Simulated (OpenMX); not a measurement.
The system is MnSi.

```
CELL_PARAMETERS angstrom
3.07218 0.00000 0.00000
0.00000 3.07218 0.00000
0.00000 0.00000 3.07218
ATOMIC_POSITIONS crystal
Mn 0.00000 0.00000 0.00000
Si 0.50000 0.50000 0.50000
```

The cell was built by a generator and needn't be a form met in nature.

Base run:

| Property | Result |
| --- | --- |
| Program | OpenMX 3.8.5 |
| Functional | PBE |
| Potentials or basis | OpenMX 2013 PBE set, Mn6.0-s3p2d2, Si7.0-s2p2d1, grid cutoff 400 Ry |
| k mesh | 7 × 7 × 7 |
| Occupations | fermi-dirac, width 0.05 eV |
| Spin | collinear spin, ferromagnetic start |
| Starting moments | [4.0, 0.0] μB |

Its results: band gap on the k mesh none (metal or under the smearing width); pressure -15.6 GPa; net moment 2.55 μB per cell.

Question: The run is repeated on the same cell with these changes: spin from collinear spin, ferromagnetic start to collinear spin, zero start; moments at the start from [4.0, 0.0] to [0.0, 0.0]. What comes out?

Answer: Band gap on the k mesh none (metal or under the smearing width); pressure -32.1 GPa; net moment 0.00 μB per cell.

Caveats: the basis of atomic orbitals isn't converged, which shifts pressures, moduli and gaps; the pressure on the cell as given is tens of GPa (some runs).

Timing: of two timed runs behind this (PBE single point; inputs of 2 atoms), the shorter needed 90 s of wall time and the longer 1.7 min, on one thread of Arm Neoverse V2. Launch command: `openmx MnSi.dat -nt 1 > MnSi.std`. The hosts were shared with other jobs, which can slow a run.
